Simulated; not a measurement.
The calculation used DFT PBE, scalar-relativistic, plane waves, PAW. The screen uses 420 eV, coarse Γ-centred meshes (up to 0.6 Å⁻¹ on the start cell), Gaussian smearing of 0.2 eV, tolerances of 0.08 eV/Å and 0.8 GPa and 16 steps at most, with the symmetry of each start kept. No spin polarisation. Energies are free energies per atom, good to about 0.1 eV/atom between metallic cells, end volumes are rough, and groups of ends are read at 0.1 Å.

Two trial cells of Hf₃H₄, not yet relaxed:

A.

Space group P-62m (No. 189). a = 5.186 Å, b = 5.186 Å, c = 4.062 Å, α = 90.00°, β = 90.00°, γ = 120.00°
```csv
atom,site,symmetry,x,y,z
Hf,3g,m2m,0.4325,0.0000,0.5000
H,4h,3..,0.3333,0.6667,0.7933
```

B.

Space group R-3m:H (No. 166). a = 3.231 Å, b = 3.231 Å, c = 24.154 Å, α = 90.00°, β = 90.00°, γ = 120.00°
| atom | site | symmetry | x | y | z |
| --- | --- | --- | --- | --- | --- |
| Hf | 6c | 3m | 0.6667 | 0.3333 | 0.1166 |
| Hf | 3a | -3m | 0.0000 | 0.0000 | 0.0000 |
| H | 6c | 3m | 0.6667 | 0.3333 | 0.2032 |
| H | 6c | 3m | 0.6667 | 0.3333 | 0.0398 |

**Question.** Which is lower as given, and which after relaxing?

**Answer.** As given, B is lower by 0.90 eV/atom. Relaxed, B is lower by 0.55 eV/atom, so the order holds. A goes from P-62m at 13.5 Å³/atom to P-62m at 14.0 Å³/atom and gains 0.50 eV/atom. B goes from R-3m at 10.4 Å³/atom to R-3m at 11.0 Å³/atom and gains 0.16 eV/atom. The closest pair in A goes from H–H at 1.68 Å to H–H at 1.89 Å. The closest pair in B goes from Hf–H at 1.85 Å to Hf–H at 2.01 Å. At the end: counting H atoms around Hf (those within 1.25 times the shortest such distance or 1.15 times the sum of covalent radii, 1.27 where that leaves under three; a slash parts the counts of unlike sites), A has Hf 4 and B has Hf 5/6.

Spin–orbit coupling, which can matter for Hf, is left out. With hydrogen, zero-point motion can shift such differences by 10 meV/atom or more.

Of two of the runs behind this (PBE cell relaxation; inputs of 7 atoms), the shorter took 45 s of wall time and the longer 47 s, on one thread of Arm Neoverse V1. Launch command: `dft run input.yaml --threads 1 --pin off --max-ram 2560MiB --backend cpu --events-out ev --progress --plain --runs-dir out`. The hosts were shared with other jobs. The program was a development build.
